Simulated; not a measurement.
Ligand exchange: Si(CH3)(SiH3)F2 + C4H8 → SiH(SiH3)F2 + C5H10

Species: Si(CH3)(SiH3)F2, singlet; C4H8 (1-butene) `C=CCC`, singlet; SiH(SiH3)F2, singlet; C5H10 (trans-2-pentene) `C/C=C/CC`, singlet. The partners trade CH3 for H: Si–CH3 and C–H bonds give way to Si–H and C–CH3.

Shapes, held fixed at every level: PBE0-D4/def2-TZVP. Flexible molecules stand in one conformer, not always the lowest. Programs: an electronic-structure code. The zero-point and thermal change to 298 K, harmonic and unscaled (PBE0-D4/def2-TZVP), is -1.7 kJ/mol.

(1) Estimate ΔH(298 K) of this reaction.

Results:

(1) The highest level, CCSD(T)/CBS estimate, gives ΔH(298 K) = +46.0 kJ/mol; the levels span +33.9 to +48.6. The column of differences is taken from that level and isn't an error. No measured value is set beside it here. The CBS estimate extrapolates MP2 from def2-TZVPP and def2-QZVPP and adds CCSD(T) − MP2 in the triple-zeta set, cores frozen. Core time is wall time times threads, on shared x86 and Arm servers, and rough.

```tsv
level	kind	ΔH(298 K) (kJ/mol)	less CCSD(T)/CBS estimate	core time (sum over the molecules)
r2SCAN-D4/def2-TZVPP	meta-GGA	+48.6	+2.6	43 s
wB97M-V/def2-TZVPP	range-separated hybrid	+48.3	+2.3	95 s
wB97X-V/def2-TZVPP	range-separated hybrid	+45.0	-1.0	69 s
B2PLYP/def2-TZVPP	double hybrid	+44.1	-1.9	54 s
MP2/def2-TZVPP	perturbation theory	+44.1	-1.9	–
CCSD/def2-SVP	coupled cluster or CI	+33.9	-12.1	–
CCSD(T)/CBS estimate	coupled cluster or CI	+46.0	0.0	26 min
```

The exchange is clearly endothermic at every level, so methyl favours silicon and hydrogen favours carbon in this pair. The thermal contribution is only -1.7 kJ/mol, which makes the preference essentially electronic. Si–C and Si–H bonds are of broadly similar strength, whereas a vinylic C–H bond is considerably stronger than the C–CH3 bond that replaces it. Bond polarity works in the same direction: carbon is more electronegative than hydrogen and better suited to the electropositive silicon, an effect the two fluorines probably reinforce. The new methyl group stabilises the double bond by hyperconjugation, but this only partly offsets the cost.

CCSD/def2-SVP stands apart at +33.9 kJ/mol, probably because its small basis describes the exchanged bonds unevenly, though missing triples may also contribute. The other levels lie close together, so the sign and approximate size of the enthalpy are well supported. The result concerns the balance between reactants and products and gives no indication of the barrier to exchange.

Run times: 28 of the runs behind this (inputs of 8 to 15 atoms) took 2.8 s to 2.8 min of wall time each (median 6 s), on 2 to 4 threads of Arm Neoverse V1 or Intel Xeon 6975P-C (where recorded). Among them: CCSD(T)/def2-SVP single point (4 runs), 2.8 to 4.9 s each; r2SCAN-D4/def2-TZVPP single point (4 runs), 2.9 to 5.5 s each; wB97X-V/def2-TZVPP single point (4 runs), 4.1 to 9.5 s each; wB97M-V/def2-TZVPP single point (4 runs), 6 to 13 s each; PBE0-D4/def2-TZVP vibrational analysis (4 runs), 1.8 to 2.3 min each; CCSD(T)/def2-TZVPP single point (4 runs), 85 s to 2.8 min each. Each time covers all that its run computed. Some hosts were shared, so the times are rough. The program was a development build.
